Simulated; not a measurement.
## CdI2-type RuAs₂

Method: PBE, scalar-relativistic; no spin polarisation; PAW, 420 eV, 12×12×6 k-mesh, Gaussian smearing of 0.05 eV; PAW files: the program's generated set soft_2.

```
CELL_PARAMETERS angstrom
3.26045 0.00000 0.00000
-1.63022 2.82363 0.00000
0.00000 0.00000 5.56803
ATOMIC_POSITIONS crystal
Ru 0.00000 0.00000 0.00000
As 0.33333 0.66667 0.30170
As 0.66667 0.33333 0.69830
```

This is a trial structure; measured cells of the compound in the Crystallography Open Database are in space group Pnnm.

Which orbitals carry the states at the Fermi level, and how many states are there?

Within 0.1 eV of it: Ru 4d 57 %, As 4p 37 % (shares among the projected shells; no valence p shell of Ru is among them). The Fermi level sits on a steep edge: the density of states is 1.4, 1.8 and 3.1 states/eV per cell at −0.1, 0 and +0.1 eV.

Density of states (tetrahedra, averaged over 0.5 eV; states/eV per cell of 3 atoms; energy in eV from the Fermi level; projections on Löwdin-orthogonalised atomic orbitals, summed over sites):

```csv
E,total,As 4p,Ru 4d,As 4s,Ru 5s
-6.60,0.38,0.26,0.08,0.01,0.03
-6.10,1.01,0.68,0.23,0.03,0.06
-5.60,2.58,1.72,0.68,0.07,0.08
-5.10,1.97,1.23,0.60,0.06,0.05
-4.60,0.99,0.58,0.33,0.05,0.02
-4.10,1.25,0.58,0.58,0.04,0.02
-3.60,3.67,1.27,2.17,0.11,0.06
-3.10,4.41,1.45,2.70,0.16,0.04
-2.60,2.93,1.09,1.66,0.11,0.02
-2.10,2.20,0.83,1.24,0.09,0.01
-1.60,2.03,0.63,1.30,0.07,0.01
-1.10,1.11,0.35,0.68,0.05,0.01
-0.60,2.18,0.73,1.31,0.09,0.02
-0.10,2.09,0.77,1.17,0.08,0.04
0.40,2.18,0.83,1.14,0.11,0.07
0.90,1.77,0.98,0.60,0.12,0.03
1.40,1.46,0.87,0.42,0.11,0.02
1.90,1.31,0.87,0.30,0.08,0.02
2.40,2.02,1.24,0.49,0.09,0.09
2.90,1.54,0.99,0.34,0.05,0.06
3.40,1.52,0.97,0.33,0.04,0.06
3.90,1.41,0.93,0.29,0.02,0.04
```

Time and hardware: the PBE single point behind this (3 atoms in its input) took 22 s of wall time on 2 threads of Arm Neoverse V2, with a peak memory of 0.54 GiB. Launch command: `dft run input.yaml --threads 2 --pin off --max-ram 2662MiB --backend cpu --events-out ev --progress --plain --runs-dir out`. The host was shared, and the program was a development build.
